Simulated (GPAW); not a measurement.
# FeO (P-6m2) in GPAW: single point with LDA

Aim: the single point of FeO with LDA.

Everything below comes from runs of GPAW 26.7.0. Logs are shortened: lines on timing, memory, paths and dates and some standing lists are left out, and cuts for length are marked. The log counts tension as positive stress, the text compression.

## Step 1: The crystal as given

The structure is hexagonal, space group P-6m2 (No. 187). Conventional cell: a = 2.903 Å, b = 2.903 Å, c = 2.833 Å, α = 90.00°, β = 90.00°, γ = 120.00°. Fe (site symmetry -6m2) is surrounded by 6 O at 2.19 Å. Around O (site symmetry -6m2) lie 6 Fe at 2.19 Å.

The cell comes from a database or a generator and needn't be the stable form of this composition.

## Step 2: Single point, LDA, collinear spin, ferromagnetic start

The input, run.py:

```python
from ase import Atoms
from ase.dft.bandgap import bandgap
from ase.io import write
from ase.units import GPa
from gpaw import GPAW, PW

atoms = Atoms(['Fe', 'O'],
              cell=[[2.9029055103, 0.0, 0.0],
                    [-1.4514527551, 2.5139899167, 0.0],
                    [0.0, 0.0, 2.83309195]],
              scaled_positions=[[0.0, 0.0, 0.0],
                                [0.6666666667, 0.3333333333, 0.5]],
              pbc=True)
atoms.set_initial_magnetic_moments([4.0, 0.0])

calc = GPAW(mode=PW(550),
            xc='LDA',
            kpts={'size': (8, 8, 8), 'gamma': True},
            occupations={'name': 'fermi-dirac', 'width': 0.05},
            nbands=17,
            maxiter=120,
            txt='gpaw.txt')
atoms.calc = calc
energy = atoms.get_potential_energy()
forces = atoms.get_forces()
stress = atoms.get_stress()
calc.write('gs.gpw')
write('result.traj', atoms)
print(f'Energy: {energy:.6f} eV')
print('Forces (eV/A):')
print(forces.round(4))
print('Stress (GPa):', (stress / GPa).round(3))
print('Moments:', calc.get_magnetic_moments().round(3))
print('Fermi level:', round(calc.get_fermi_level(), 4), 'eV')
print(f'Gap: {bandgap(calc)[0]:.4f} eV, direct: {bandgap(calc, direct=True)[0]:.4f} eV')
```

Potentials or basis: the program's PAW data sets (release 1.2.1) made for this functional, pw.

The run is started by

```sh
OMP_NUM_THREADS=1 python run.py
```

gpaw.txt:

```text
__  _  _
 | _ |_)|_||  |
 |__||  | ||/\| - 26.7.0

Input parameters:
  mode=PW(ecut=550.0),
  kpts=MonkhorstPack(size=(8, 8, 8), gamma=True),
  maxiter=120,
  nbands=17,
  occupations=Occupations(name='fermi-dirac', width=0.05),
  xc=XC(name='LDA')

Diagonalizing LCAO Hamiltonian
Converting LCAO to pw mode

           O

       Fe

Atoms  # Å, Bohr magnetons
|   | symbol |        x |        y |        z |    initial magnetic moments |
|---|--------|----------|----------|----------|-----------------------------|
| 0 |     Fe | 0.000000 | 0.000000 | 0.000000 | ( 0.0000,  0.0000,  4.0000) |
| 1 |      O | 1.451453 | 0.837997 | 1.416546 | ( 0.0000,  0.0000,  0.0000) |

Unit cell  # Å
| periodic |         x |        y |        z |  lengths |     angles |
|----------|-----------|----------|----------|----------|------------|
|      yes |  2.902906 | 0.000000 | 0.000000 | 2.902906 |  90.000000 |
|      yes | -1.451453 | 2.513990 | 0.000000 | 2.902906 |  90.000000 |
|      yes |  0.000000 | 0.000000 | 2.833092 | 2.833092 | 120.000000 |

Number of symmetries: 12
Symmetry operations  # r_c * U_cc + t_c -> r_c
|    | kind |            matrix            |
|----|------|------------------------------|
|  0 |  σ   |  1, 1, 0,  0,-1, 0,  0, 0, 1 |
|  1 |  C2  |  1, 1, 0,  0,-1, 0,  0, 0,-1 |
|  2 |  E   |  1, 0, 0,  0, 1, 0,  0, 0, 1 |
|  3 |  σ   |  1, 0, 0,  0, 1, 0,  0, 0,-1 |
|  4 |  C3  |  0, 1, 0, -1,-1, 0,  0, 0, 1 |
|  5 |  S3  |  0, 1, 0, -1,-1, 0,  0, 0,-1 |
|  6 |  σ   |  0,-1, 0, -1, 0, 0,  0, 0, 1 |
|  7 |  C2  |  0,-1, 0, -1, 0, 0,  0, 0,-1 |
|  8 |  σ   | -1, 0, 0,  1, 1, 0,  0, 0, 1 |
|  9 |  C2  | -1, 0, 0,  1, 1, 0,  0, 0,-1 |
| 10 |  C3  | -1,-1, 0,  1, 0, 0,  0, 0, 1 |
| 11 |  S3  | -1,-1, 0,  1, 0, 0,  0, 0,-1 |

BZ-sampling:
  Number of BZ points: 512
  Number of IBZ points: 50

  Monkhorst-Pack size: [8, 8, 8]
  Monkhorst-Pack shift: [0.0625, 0.0625, 0.0625]

K-points  # in reciprocal-cell coordinates
|     |                                coordinates |     weight |
|-----|--------------------------------------------|------------|
|   0 | (  0.00000000,   0.00000000,   0.00000000) | 0.00195312 |
|   1 | (  0.00000000,   0.00000000,   0.12500000) | 0.00390625 |
|   2 | (  0.00000000,   0.00000000,   0.25000000) | 0.00390625 |
|   3 | (  0.00000000,   0.00000000,   0.37500000) | 0.00390625 |
|   4 | (  0.00000000,   0.00000000,   0.50000000) | 0.00195312 |
|   5 | (  0.12500000,   0.00000000,   0.00000000) | 0.01171875 |
|   6 | (  0.12500000,   0.00000000,   0.12500000) | 0.02343750 |
|   7 | (  0.12500000,   0.00000000,   0.25000000) | 0.02343750 |
|   8 | (  0.12500000,   0.00000000,   0.37500000) | 0.02343750 |
|   9 | (  0.12500000,   0.00000000,   0.50000000) | 0.01171875 |
| ... |                                            |            |
|  49 | (  0.50000000,   0.50000000,   0.50000000) | 0.00585938 |

Plane wave coefficients: 634
Cutoff: 550.0 eV

Spin-components: 2 (collinear spins)
Bands:           17
Projectors:      11
Spin-degeneracy: 1
Datatype:        complex128

Parallelization:
  kpt:    1
  domain: 1
  band:   1

Density:
  Valence electrons: 14.0
  Components: 2
  Grid points: [16 16 16]
  Charge: 0.0  # |e|

Potential:
  Grid points: [16 16 16]

species:
  Fe:
    name:    Iron
    Z:       26.0
    valence: 8
    core:    18
    charge:  0.0  # [|e|]
    compensation charges:
      type: gauss
      rc: 0.33  # [Å]
      lmax: 2
    cutoffs:
      filter: 2.06  # [Å]
      core: 2.67  # [Å]
    projectors
    | kind |    occ | energy [eV] | rcut [Å] |
    |------|--------|-------------|----------|
    |   4s |  2.000 |      -5.481 |    1.164 |
    |   4p |  0.000 |      -1.431 |    1.058 |
    |   3d |  6.000 |      -7.753 |    1.058 |
    |    s |        |      21.730 |    1.164 |
    |    p |        |      25.780 |    1.058 |
    |    d |        |      19.459 |    1.058 |

    Using partial waves for Fe as LCAO basis

  O:
    name:    Oxygen
    Z:       8.0
    valence: 6
    core:    2
    charge:  0.0  # [|e|]
    compensation charges:
      type: gauss
      rc: 0.21  # [Å]
      lmax: 2
    cutoffs:
      filter: 1.17  # [Å]
      core: 0.83  # [Å]
    projectors
    | kind |    occ | energy [eV] | rcut [Å] |
    |------|--------|-------------|----------|
    |   2s |  2.000 |     -23.752 |    0.688 |
    |   2p |  4.000 |      -9.195 |    0.598 |
    |    s |        |       3.459 |    0.688 |
    |    p |        |      18.016 |    0.598 |
    |    d |        |       0.000 |    0.619 |

    Using partial waves for O as LCAO basis

Reference energy: -36585.847439  # eV

eigensolver:
  PPCG
  Converge bands: occupied
  niter=2

density mixing:
  MSR1-Mixer
  Pratt-step length: 0.05
  Maximum mixing coefficient: 0.75
  Old densities: 10
  SVD Regularization: 0.005
  Good broyden scale: 1.0
  Trust region scale: 1.0
  Backstep threshold: 4.0
  History deletion threshold: 6.0
  Fourier metric: weight=20.0, sigma=0.015

occupation numbers:
  Fermi-Dirac:
    width: 0.0500  # eV

poisson solver:
  ecut: 4400.0  # eV

xc functional:
  name: None

convergence criteria:
- Maximum [total energy] change in last 3 cyles: 0.0005 eV / valence electron
- Maximum integral of absolute [dens]ity change: 0.0001 electrons / valence electron
- Maximum integral of absolute [eigenst]ate change: 4e-08 eV^2 / valence electron
maximum number of iterations: 120

SCF iterations
|iter     | |      energy | eigst |  dens |  magmom |
|---------|-|-------------|-------|-------|---------|
|iter:   1| |  -17.972875 | -0.11 |       |  +4.0029|
|iter:   2| |  -17.733694 | -1.82 | -0.86 |  +4.0029|
|iter:   3| |  -17.312623 | -0.86 | -0.91 |  +4.0032|
|iter:   4| |  -17.333148 | -2.54 | -1.23 |  +3.9921|
|iter:   5| |  -17.345555 | -2.83 | -1.50 |  +3.9918|
|iter:   6| |  -17.350430 | -3.59 | -1.76 |  +3.9888|
|iter:   7| |  -17.351015c| -4.23 | -2.39 |  +3.9914|
|iter:   8| |  -17.351041c| -5.87 | -3.14 |  +3.9921|
|iter:   9| |  -17.351042c| -7.05 | -3.63 |  +3.9924|
|iter:  10| |  -17.351042c| -8.24c| -4.83c|  +3.9924|

Converged in 10 steps
Energy contributions relative to reference atoms: (reference = -36585.847439)

Energy contributions:
  Kinetic:          14.343163
  Coulomb:         -12.892826
  Zero:              0.112957
  External:          0.000000
  Xc:              -18.913417
  Entropy:          -0.001837
  Spinorbit:         0.000000
  ----------------------------
  Free energy:     -17.351960
  Extrapolated:    -17.351042

dipole moment: (-3.085411, -6.364761, -6.885086)  # |e|*Ang

Total magnetic moment: (0.000000, 0.000000, 3.992408)

Local magnetic moments
|        x |        y |        z |
|----------|----------|----------|
| 0.000000 | 0.000000 | 3.486865 |  # Fe   0
| 0.000000 | 0.000000 | 0.278705 |  # O    1

Fermi level: 7.627
Eigenvalues  # (at kpt = [0.000, 0.000, 0.000])
| band index |      eig [eV] | occ [0-1] |      eig [eV] | occ [0-1] |
|------------|---------------|-----------|---------------|-----------|
|          0 |       -12.043 |     1.000 |       -11.404 |     1.000 |
|          1 |         2.907 |     1.000 |         4.423 |     1.000 |
|          2 |         2.907 |     1.000 |         4.423 |     1.000 |
|          3 |         3.341 |     1.000 |         4.685 |     1.000 |
|          4 |         4.021 |     1.000 |         5.883 |     1.000 |
|          5 |         5.075 |     1.000 |         8.719 |     0.000 |
|          6 |         5.075 |     1.000 |         8.719 |     0.000 |
|          7 |         6.662 |     1.000 |         8.788 |     0.000 |
|          8 |         6.662 |     1.000 |         9.038 |     0.000 |
|          9 |         7.826 |     0.018 |         9.039 |     0.000 |
|         10 |        14.564 |     0.000 |        17.634 |     0.000 |
|         11 |        14.681 |     0.000 |        17.642 |     0.000 |
|         12 |        14.681 |     0.000 |        17.642 |     0.000 |
|         13 |        21.383 |     0.000 |        22.265 |     0.000 |
|         14 |        23.084 |     0.000 |        23.919 |     0.000 |
|        ... |               |           |               |           |
|         16 |        24.839 |     0.000 |        25.698 |     0.000 |

No gap
No difference between direct/indirect transitions

Forces  # eV/Ang
|       x |        y |       z |
|---------|----------|---------|
| 0.00000 |  0.00000 | 0.00000 |  # Fe   0
| 0.00000 | -0.00000 | 0.00000 |  # O    1

Stress tensor  # eV/Ang^3
|         x |         y |        z |
|-----------|-----------|----------|
|  0.195311 | -0.000000 | 0.000000 |
| -0.000000 |  0.195311 | 0.000000 |
|  0.000000 |  0.000000 | 0.238857 |

# Writing to gs.gpw (mode='')
```

It took 17 s on 1 thread of Arm Neoverse V1, shared host; peak memory 0.15 GiB.

The run converged, but some of its settings lie outside the range that counts as converged, so its numbers aren't taken as properties of the crystal.

What came out:

```yaml
Free_energy: -17.3520 eV
Pressure: -33.6 GPa
Band_gap_on_the_k_mesh: none (metal or under the smearing width)
Net_moment: 3.99 μB per cell
Site_moments: Fe +3.49; O +0.28 μB
```

Caveat: the cutoff is short for stress and forces, so pressures can be off by a GPa or more; the pressure on the cell as given is tens of GPa; a cell with one magnetic atom can't hold antiferromagnetic order, which such compounds often take; semilocal functionals often make such compounds metallic where correlation or magnetic order opens a gap, which also shifts bond lengths.
